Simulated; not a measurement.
**Kick test of a cell of LuH3**

It was reached by relaxing an invented guess, and it needn't be the stable form of this composition.

All numbers below come from an electronic-structure code, DFT PBE, scalar-relativistic, plane waves, PAW. Settings: cutoff 420 eV, Γ-centred mesh 8×8×10 on the computed 8-atom cell, Gaussian smearing of 0.10 eV; no spin polarisation.

The cell below (8 atoms, space group Cmcm (No. 63)) is relaxed within its symmetry.

```
Lu H
1.0
     3.09934   -3.15306    0.00000
     3.09934    3.15306    0.00000
     0.00000    0.00000    3.53733
Lu H
2 6
Direct
  0.24794 0.75206 0.75000
  0.75206 0.24794 0.25000
  0.95133 0.69740 0.25000
  0.30260 0.04867 0.25000
  0.04867 0.30260 0.75000
  0.69740 0.95133 0.75000
  0.42246 0.57754 0.25000
  0.57754 0.42246 0.75000
```

For the test it was strained at random (σ = 1.5 % a component), the atoms were moved at random (σ = 0.10 Å), and all was relaxed again on a coarse 6×6×6 mesh (in the run’s order of axes) with 0.20 eV smearing, with no symmetry imposed.

Question: What happens?

Answer: It doesn't return. The energy falls by 10 meV/atom on that mesh, the volume changes by -5.3 %, and the end has space group Pmmn (No. 59) at a loose tolerance. Relaxed again on a 10×8×10 mesh with 0.02 eV smearing, the new structure lies 11 meV/atom below the first (mesh in the axes of the run's cell; the cell below is made exact in the group named). Space group Pmmn (No. 59), orthorhombic, a = 3.609 Å, b = 4.574 Å, c = 3.950 Å. Lu is surrounded by 12 H at 2.14–2.42 Å; around H on a site of symmetry m lie 1 H at 2.07 Å, 3 Lu at 2.14–2.18 Å, 6 H at 2.27–2.30 Å, 1 Lu at 2.42 Å and 1 H at 2.51 Å; around H on a site of symmetry mm2 lie 2 H at 2.07 Å, 4 Lu at 2.23–2.32 Å, 4 H at 2.28 Å and 2 H at 2.51 Å.

```
Lu H
1.0
     3.60882    0.00000    0.00000
     0.00000    4.57397    0.00000
     0.00000    0.00000    3.94960
Lu H
2 6
Direct
  0.50000 0.00000 0.78083
  0.00000 0.50000 0.21917
  0.00000 0.74823 0.67864
  0.00000 0.00000 0.11410
  0.50000 0.75177 0.32136
  0.50000 0.50000 0.88590
  0.00000 0.25177 0.67864
  0.50000 0.24823 0.32136
```

Wall time of the runs with 8 atoms in the input, where recorded: PBE single point, 3.2 s; PBE cell relaxation (3 runs), 52 s to 2.4 min each. They ran on one thread of AMD EPYC 9R45 (Zen 5). Launch command: `dft run input.yaml --threads 1 --pin off --max-ram 2560MiB --backend cpu --events-out ev --progress --plain --runs-dir out`. This isn't a like-for-like benchmark. The hosts were shared, so the times are rough. The program was a development build.
